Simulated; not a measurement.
Energy ranking of TiAl5 structures

The calculation used DFT PBE, scalar-relativistic, plane waves, PAW. Settings: cutoff 420 eV, Γ-centred meshes spaced at most about 0.3 Å⁻¹, and about 0.25 Å⁻¹ or finer for metals (2π included), Gaussian smearing. Spin is collinear in cells that carry moments; the others ran without spin or lost their moments.

The zero of energy is the elements' standard structures at the same level; no fitted shifts are applied.

These are static total energies at zero pressure. The comparison covers the computed candidates alone. For metals, differences of a few meV/atom aren't resolved. The magnetic state reached may not be the lowest.

Invented guesses were relaxed alike, and ends that match in structure, energy and magnetic state were merged. ΔE counts from the first row. Coordination counts all near atoms (those within 1.25 times the shortest distance at each site; a plus sign parts nearer from farther groups; a slash parts the counts of unlike sites). The ends were matched against large subsets of the Crystallography Open Database and the Materials Project, so a missing match doesn't prove that a structure is unreported.

| # | reached from | type and space group | atoms | Å³/atom | coordination | ΔE (meV/atom) | gap on mesh (eV) | moments | in databases |
| --- | --- | --- | --- | --- | --- | --- | --- | --- | --- |
| 1 | random cell | I4/mmm (No. 139) | 6 | 19.8 | Ti 10, Al 10/6+4 | 0 | 0.00 | none | no match |
| 2 | TbCu5 type (F-43m) | F-43m (No. 216) | 6 | 16.6 | Ti 16, Al 6+6/16 | 14 | 0.00 | none | no match |
| 3 | Mg5Ga type (P-6m2) | P-6m2 (No. 187) | 6 | 16.6 | Ti 12, Al 12 | 27 | 0.00 | none | no match |
| 4 | MgAg5 type (P-62m) | P-62m (No. 189) | 6 | 16.5 | Ti 12, Al 12 | 32 | 0.00 | parallel, 1.0 μB | no match |
| 5 | YZn5 type (P6/mmm) | CaCu5, P6/mmm (No. 191) | 6 | 17.5 | Ti 6+12, Al 8/6+6 | 228 | 0.00 | parallel, 0.8 μB | no match |

The lowest: Space group I4/mmm (No. 139), tetragonal, a = 6.589 Å, c = 5.481 Å. Around Ti lie 10 Al at 2.70–2.74 Å; Al on a site of symmetry 2/m has 2 Ti at 2.70 Å, 4 Al at 2.70–2.74 Å and 4 Al at 3.29 Å; Al on a site of symmetry 4/mmm has 8 Al at 2.70 Å and 2 Ti at 2.74 Å. Its energy over the elements is −0.09 eV/atom. It lies below the elements, which doesn't yet make it stable against other compounds or structures. An observed structure of this formula, if there is one, may be missing.

```cif
data_structure
_symmetry_space_group_name_H-M 'P 1'
_symmetry_Int_Tables_number 1
_cell_length_a 5.4050
_cell_length_b 5.4050
_cell_length_c 5.4050
_cell_angle_alpha 104.896
_cell_angle_beta 104.896
_cell_angle_gamma 119.070
_cell_volume 118.96
loop_
_atom_site_label
_atom_site_type_symbol
_atom_site_fract_x
_atom_site_fract_y
_atom_site_fract_z
_atom_site_occupancy
Ti1 Ti 0.50000 0.50000 0.00000 1
Al1 Al 0.50000 0.50000 0.50000 1
Al2 Al 0.00000 0.00000 0.50000 1
Al3 Al 0.50000 0.00000 0.00000 1
Al4 Al 0.00000 0.50000 0.00000 1
Al5 Al 0.00000 0.00000 0.00000 1
```

The second: Space group F-43m (No. 216), cubic, a = 7.354 Å. Ti is surrounded by 16 Al at 3.05–3.18 Å; around Al on a site of symmetry -43m lie 12 Al at 3.05 Å and 4 Ti at 3.18 Å; Al on a site of symmetry 3m is surrounded by 6 Al at 2.60 Å, 3 Ti at 3.05 Å and 3 Al at 3.05 Å. Counting all near atoms, the first has Ti 10, Al 10/6+4 and the second has Ti 16, Al 6+6/16. Shaken at random and relaxed again, row 2 came back. Cells without such a test can be saddle points.

```cif
data_structure
_symmetry_space_group_name_H-M 'F-43m'
_symmetry_Int_Tables_number 216
_cell_length_a 7.3543
_cell_length_b 7.3543
_cell_length_c 7.3543
_cell_angle_alpha 90.000
_cell_angle_beta 90.000
_cell_angle_gamma 90.000
_cell_volume 397.76
loop_
_atom_site_label
_atom_site_type_symbol
_atom_site_symmetry_multiplicity
_atom_site_Wyckoff_symbol
_atom_site_fract_x
_atom_site_fract_y
_atom_site_fract_z
_atom_site_occupancy
Ti1 Ti 4 a 0.00000 0.00000 0.00000 1
Al1 Al 4 d 0.25000 0.25000 0.75000 1
Al2 Al 16 e 0.87490 0.37490 0.87490 1
```

Some candidate types were left out of the draw beforehand, so a known form may be missing.
